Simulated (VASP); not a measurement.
# Ti2C (F222) in VASP: relaxation of cell and atoms with PBE

Aim: the relaxation of cell and atoms of Ti2C with PBE.

All numbers are computed with VASP 6.6.1; they aren't measurements. Logs are shortened: lines on timing, memory, paths and dates and some standing lists are left out, and cuts for length are marked.

### Step 1. The structure

The structure is orthorhombic, space group F222 (No. 22). The conventional cell has a = 5.227 Å, b = 5.266 Å, c = 6.355 Å, α = 90.00°, β = 90.00°, γ = 90.00°. Ti (site symmetry 2) has 2 C at 2.07 Å and 1 Ti at 2.24 Å as nearest neighbours. C (site symmetry 222) is surrounded by 4 Ti at 2.07 Å.

The cell was built by a generator and needn't be a form met in nature.

### Step 2. Relaxation of cell and atoms, PBE

The input, INCAR:

```
ALGO = Fast
EDIFF = 1E-4
EDIFFG = -0.08
ENCUT = 520
GGA = PE
IBRION = 2
ISIF = 3
ISMEAR = 0
LASPH = T
LCHARG = F
LREAL = F
LWAVE = F
NELM = 60
NSW = 24
PREC = Normal
SIGMA = 0.15
```

The input, KPOINTS:

```
k-points
0
Gamma
  6 6 6
```

The input, POSCAR:

```
Ti2C
1.0
    0.0000000000      2.6327833100      3.1774129000
    2.6135373300      0.0000000000      3.1774129000
    2.6135373300      2.6327833100      0.0000000000
Ti C
2 1
Direct
    0.2138235000      0.7861765000      0.7861765000
    0.7861765000      0.2138235000      0.2138235000
    0.2500000000      0.2500000000      0.2500000000
```

Potentials or basis: VASP PAW PBE potentials, release 64 (Ti_sv, C).

Started as:

```sh
> cat potpaw_PBE.64/Ti_sv/POTCAR potpaw_PBE.64/C/POTCAR > POTCAR
> mpirun -np 1 vasp_std > vasp.out
```

OUTCAR:

```text
EDIFF = 1E-4
   EDIFFG = -0.08
   ENCUT = 520
   GGA = PE
   IBRION = 2
   ISIF = 3
   ISMEAR = 0
   LASPH = T
   LREAL = F
   NELM = 60
   NSW = 24
   PREC = Normal

 ion  position               nearest neighbor table
   1  0.214  0.786  0.786-   3 2.07   3 2.07   2 2.24   2 2.66   2 2.66
   2  0.786  0.214  0.214-   3 2.07   3 2.07   1 2.24   1 2.66   1 2.66
   3  0.250  0.250  0.250-   2 2.07   1 2.07   1 2.07   2 2.07

  LATTYP: Found a face centered orthorhombic cell.
 ALAT       =     5.2270746600
 B/A-ratio  =     1.0073639583
 C/A-ratio  =     1.2157518714

  Lattice vectors:

 A1 = (   0.0000000000,   2.6327833100,   3.1774129000)
 A2 = (   2.6135373300,   0.0000000000,   3.1774129000)
 A3 = (   2.6135373300,   2.6327833100,   0.0000000000)

Analysis of symmetry for initial positions (statically):
=====================================================================
 Subroutine PRICEL returns:
 Original cell was already a primitive cell.

 Routine SETGRP: Setting up the symmetry group for a
 face centered orthorhombic supercell.

 Subroutine GETGRP returns: Found  4 space group operations
 (whereof  4 operations were pure point group operations)
 out of a pool of  8 trial point group operations.

The static configuration has the point symmetry D_2 .

Analysis of symmetry for dynamics (positions and initial velocities):
=====================================================================
 Subroutine PRICEL returns:
 Original cell was already a primitive cell.

 Routine SETGRP: Setting up the symmetry group for a
 face centered orthorhombic supercell.

 Subroutine GETGRP returns: Found  4 space group operations
 (whereof  4 operations were pure point group operations)
 out of a pool of  8 trial point group operations.

The dynamic configuration has the point symmetry D_2 .

 Subroutine INISYM returns: Found  4 space group operations
 (whereof  4 operations are pure point group operations),
 and found     1 'primitive' translations

----------------------------------------------------------------------------------------

                                     Primitive cell

  volume of cell :      43.7268

  direct lattice vectors                    reciprocal lattice vectors
     0.000000000  2.632783310  3.177412900    -0.191311597  0.189913085  0.157360726
     2.613537330  0.000000000  3.177412900     0.191311597 -0.189913085  0.157360726
     2.613537330  2.632783310  0.000000000     0.191311597  0.189913085 -0.157360726

  length of vectors
     4.126439227  4.114186446  3.709733863     0.312136997  0.312136997  0.312136997

  position of ions in fractional coordinates (direct lattice)
     0.213823500  0.786176500  0.786176500
     0.786176500  0.213823500  0.213823500
     0.250000000  0.250000000  0.250000000

  ion indices of the primitive-cell ions
   primitive index   ion index
                 1           1
                 2           2
                 3           3

----------------------------------------------------------------------------------------

 KPOINTS: k-points

Automatic generation of k-mesh.
 Grid dimensions read from file:
 generate k-points for:    6    6    6

 Generating k-lattice:

  Cartesian coordinates                     Fractional coordinates (reciprocal lattice)
    -0.031885266  0.031652181  0.026226788     0.166666667 -0.000000000 -0.000000000
     0.031885266 -0.031652181  0.026226788     0.000000000  0.166666667  0.000000000
     0.031885266  0.031652181 -0.026226788     0.000000000  0.000000000  0.166666667

  Length of vectors
     0.052022833  0.052022833  0.052022833

  Shift w.r.t. Gamma in fractional coordinates (k-lattice)
     0.000000000  0.000000000  0.000000000

 Subroutine IBZKPT returns following result:
 ===========================================

 Found     46 irreducible k-points:

 Following reciprocal coordinates:
            Coordinates               Weight
  0.000000  0.000000  0.000000      1.000000
  0.166667  0.000000  0.000000      8.000000
  0.333333  0.000000  0.000000      8.000000
  0.500000  0.000000  0.000000      4.000000
  0.166667  0.166667  0.000000      2.000000
  0.333333  0.166667  0.000000      8.000000
[... 16 lines left out ...]
 -0.166667  0.166667  0.166667      8.000000
  0.500000  0.333333  0.166667      4.000000
 [... further k-points ...]
   k-points           NKPTS =     46   k-points in BZ     NKDIM =     46   number of bands    NBANDS=     18
   number of dos      NEDOS =    301   number of ions     NIONS =      3
   total plane-waves  NPLWV =  13824
   dimension x,y,z NGX =    24 NGY =   24 NGZ =   24
   dimension x,y,z NGXF=    48 NGYF=   48 NGZF=   48
   ions per type =               2   1
   NGX,Y,Z   is equivalent  to a cutoff of   9.67,  9.70, 10.76 a.u.
   NGXF,Y,Z  is equivalent  to a cutoff of  19.34, 19.40, 21.51 a.u.
 SYSTEM =  unknown system
   PREC   = normal    normal or accurate (medium, high low for compatibility)
   ISTART =      0    job   : 0-new  1-cont  2-samecut
   ICHARG =      2    charge: 1-file 2-atom 10-const
   ISPIN  =      1    spin polarized calculation?
   LNONCOLLINEAR =      F non collinear calculations
   LSORBIT =      F    spin-orbit coupling
   LASPH  =      T    aspherical Exc in radial PAW
   ENCUT  =  520.0 eV  38.22 Ry    6.18 a.u.   7.67  7.65  6.90*2*pi/ulx,y,z
   NELM   =     60;   NELMIN=  2; NELMDL= -5     # of ELM steps
   EDIFF  = 0.1E-03   stopping-criterion for ELM
   LREAL  =      F    real-space projection
   EDIFFG = -.8E-01   stopping-criterion for IOM
   NSW    =     24    number of steps for IOM
   IBRION =      2    ionic relax: 0-MD 1-quasi-New 2-CG
   NFREE  =      1    steps in history (QN), initial steepest desc. (CG)
   ISIF   =      3    stress and relaxation
   ISYM   =      2    0-nonsym 1-usesym 2-fastsym
   POTIM  = 0.5000    time-step for ionic-motion
   TEBEG  =    0.0;   TEEND  =   0.0 temperature during run
   PSTRESS=    0.0 pullay stress
   NELECT =      28.0000    total number of electrons
   NUPDOWN=      -1.0000    fix difference up-down
   EMIN   =  10.00;   EMAX   =-10.00  energy-range for DOS
   EFERMI =   0.00;   METHOD = LEGACY
   ISMEAR =     0;   SIGMA  =   0.15  broadening in eV -4-tet -1-fermi 0-gaus
   EFERMI_NEDOS =   21; number of points for ismear=-14 and -15
   IALGO  =     68    algorithm
   IMIX   =      4    mixing-type and parameters
     AMIX     =   0.40;   BMIX     =  1.00
     AMIX_MAG =   1.60;   BMIX_MAG =  1.00
  volume/ion in A,a.u.               =      14.58        98.36
  Fermi-wavevector in a.u.,A,eV,Ry     =   1.411058  2.666514 27.090371  1.991086
  Thomas-Fermi vector in A             =   2.532949
   LORBIT       =      0    0 simple, 1 ext, 2 COOP (PROOUT), +10 PAW based schemes
   GGA     = PE    functional components
   LHFCALC =     F    Hartree Fock is set to
   AEXX    =    0.0000 exact exchange contribution
   IVDW    =     0    specifies the selected vdW correction
   LEPSILON=     F    determine dielectric tensor
   LRPA    =     F    only Hartree local field effects (RPA)
 conjugate gradient relaxation of ions
 non-spin polarized calculation
 RMM-DIIS sequential band-by-band and
 Gauss-broadening in eV      SIGMA  =   0.15
  energy-cutoff  :      520.00
  volume of cell :       43.73
 maximum number of plane-waves:      1186
   NGX = 15   NGY = 15   NGZ = 13

--------------------------------------- Ionic step        1  -------------------------------------------

 number of electron      27.9999993 magnetization

 Free energy of the ion-electron system (eV)
  ---------------------------------------------------
  ext. energy  EPLUGINS =         0.00000000
  ---------------------------------------------------
  free energy    TOTEN  =       -22.24579770 eV

  energy without entropy =      -22.19508794  energy(sigma->0) =      -22.22044282

------------------------ aborting loop because EDIFF is reached ----------------------------------------

  FORCE on cell =-STRESS in cart. coord.  units (eV):
  Direction    XX          YY          ZZ          XY          YZ          ZX
  --------------------------------------------------------------------------------------
  -------------------------------------------------------------------------------------
  Total        3.8468036      3.4301607      0.2149901      0.0000000      0.0000000      0.0000000
  in kB      140.9493658    125.6833011      7.8773769      0.0000000      0.0000000      0.0000000
  external PRESSURE =      91.5033480 kB  Pullay stress =       0.0000000 kB
[... 92 lines left out ...]
  FREE ENERGIE OF THE ION-ELECTRON SYSTEM (eV)
  ---------------------------------------------------
  free  energy   TOTEN  =       -23.0592991682 eV

  energy  without entropy=      -23.0124166940  energy(sigma->0) =      -23.03585793

[... ionic steps 4 to 7 ...]

--------------------------------------- Ionic step        8  -------------------------------------------

 number of electron      28.0000009 magnetization

------------------------ aborting loop because EDIFF is reached ----------------------------------------

  FORCE on cell =-STRESS in cart. coord.  units (eV):
  Direction    XX          YY          ZZ          XY          YZ          ZX
  --------------------------------------------------------------------------------------
  -------------------------------------------------------------------------------------
  Total        0.0191284      0.3473250     -0.2120246      0.0000000      0.0000000      0.0000000
  in kB        0.6616367     12.0137100     -7.3337707      0.0000000      0.0000000      0.0000000
  external PRESSURE =       1.7805253 kB  Pullay stress =       0.0000000 kB
[... 59 lines left out ...]
  energy  without entropy=      -23.1472425091  energy(sigma->0) =      -23.16709354

--------------------------------------- Ionic step       10  -------------------------------------------

 number of electron      28.0000024 magnetization

 Free energy of the ion-electron system (eV)
  ---------------------------------------------------
  ext. energy  EPLUGINS =         0.00000000
  ---------------------------------------------------
  free energy    TOTEN  =       -23.18708226 eV

  energy without entropy =      -23.14737801  energy(sigma->0) =      -23.16723013

 E-fermi :   6.9282     XC(G=0): -10.9804

 val. band max:        6.9144855302   @ k =  -0.1667  -0.0000   0.1667
 cond. band min:       6.9493686494   @ k =  -0.3333  -0.0000   0.1667
 fundamental gap:      0.0348831193
 Fermi energy:         6.9282105976

 k-point     1 :       0.0000    0.0000    0.0000
  band No.  band energies     occupation
      1     -49.9204      2.00000
      2     -49.7429      2.00000
      3     -26.4219      2.00000
      4     -26.2626      2.00000
      5     -26.2483      2.00000
      6     -26.0069      2.00000
[... 10 lines left out ...]
     17       6.7440      1.91755
     18       9.2307      0.00000
[... 466 lines left out ...]
      2     -49.7776      2.00000
      3     -26.4644      2.00000
      4     -26.3121      2.00000
      5     -26.1602      2.00000
      6     -26.1349      2.00000
[... 10 lines left out ...]
     17       8.2497      0.00000
     18       8.6725      0.00000

 [... further k-points ...]

------------------------ aborting loop because EDIFF is reached ----------------------------------------

  FORCE on cell =-STRESS in cart. coord.  units (eV):
  Direction    XX          YY          ZZ          XY          YZ          ZX
  --------------------------------------------------------------------------------------
  -------------------------------------------------------------------------------------
  Total        0.1411063     -0.1279092     -0.2057621      0.0000000      0.0000000      0.0000000
  in kB        4.8766821     -4.4205828     -7.1112077      0.0000000      0.0000000      0.0000000
  external PRESSURE =      -2.2183695 kB  Pullay stress =       0.0000000 kB
[... 18 lines left out ...]
  FREE ENERGIE OF THE ION-ELECTRON SYSTEM (eV)
  ---------------------------------------------------
  free  energy   TOTEN  =       -23.1870822581 eV

  energy  without entropy=      -23.1473780080  energy(sigma->0) =      -23.16723013

 reached required accuracy - stopping structural energy minimisation
```

Wall time 77 s (1 thread of Intel Xeon 6975P-C (Granite Rapids), shared host); peak memory 0.16 GiB.

What came out:

* Free energy: -23.1871 eV
* Relaxed volume: 15.45 Å³/atom
* Relaxed cell: a = 4.166 Å, b = 3.987 Å, c = 3.966 Å, α = 63.17°, β = 58.66°, γ = 58.17°
* Space group after relaxing (to 0.05 Å): I4/mmm (No. 139)
* Energy gained by relaxing: 313.8 meV/atom
* Ionic steps: 10
* Pressure after relaxing: -0.2 GPa
* Largest force after relaxing: 0.050 eV/Å
* Band gap on the k mesh: none (metal or under the smearing width)

Forces in eV/Å, atoms in the order of the input:
```
Ti   0.050  0.000  0.000
Ti  -0.050  0.000  0.000
C    0.000  0.000  0.000
```

The path:
```csv
step,energy change (eV),largest force (eV/Å),pressure (GPa),volume (Å³)
1,0.0000,3.4810,9.15,43.73
2,-0.8131,0.2780,-4.51,49.16
3,-0.8135,0.3539,-4.73,49.13
4,-0.8733,0.1409,3.12,46.26
5,-0.8771,0.0249,1.46,46.82
6,-0.9189,0.3343,0.51,46.55
7,-0.9277,0.4660,0.31,46.39
8,-0.9288,0.5077,0.18,46.32
9,-0.9411,0.0227,-0.38,46.36
10,-0.9413,0.0495,-0.22,46.36
```

Final structure:
```cif
data_structure
_symmetry_space_group_name_H-M 'P 1'
_symmetry_Int_Tables_number 1
_cell_length_a 4.1656
_cell_length_b 3.9872
_cell_length_c 3.9662
_cell_angle_alpha 63.168
_cell_angle_beta 58.661
_cell_angle_gamma 58.171
_cell_volume 46.36
loop_
_atom_site_label
_atom_site_type_symbol
_atom_site_fract_x
_atom_site_fract_y
_atom_site_fract_z
_atom_site_occupancy
Ti1 Ti 0.25036 0.74964 0.74964 1
Ti2 Ti 0.74964 0.25036 0.25036 1
C1 C 0.25000 0.25000 0.25000 1
```

Levels at points of the mesh, in eV from the Fermi level:
| k point | band 10 | band 11 | band 12 | band 13 | band 14 | band 15 | band 16 | band 17 | band 18 |
| --- | --- | --- | --- | --- | --- | --- | --- | --- | --- |
| (0.00, 0.00, 0.00) | -2.94 | -1.29 | -1.22 | -1.20 | -0.99 | -0.30 | -0.28 | -0.18 | 2.30 |
| (0.50, 0.00, 0.00) | -4.38 | -2.76 | -2.15 | -0.36 | 0.04 | 0.31 | 1.28 | 1.36 | 1.44 |
| (0.50, 0.50, 0.00) | -4.84 | -3.84 | -3.83 | -1.33 | 0.62 | 0.74 | 1.30 | 1.36 | 1.43 |
| (0.50, 0.00, 0.50) | -4.80 | -3.88 | -3.86 | -1.29 | 0.63 | 0.73 | 1.27 | 1.41 | 1.45 |
| (0.00, 0.50, 0.50) | -2.99 | -1.75 | -1.51 | -1.49 | -0.78 | -0.35 | 1.02 | 1.09 | 2.30 |

Caveat: the relaxation stopped at a loose force limit of 0.08 eV/Å, so its end isn't a converged minimum.
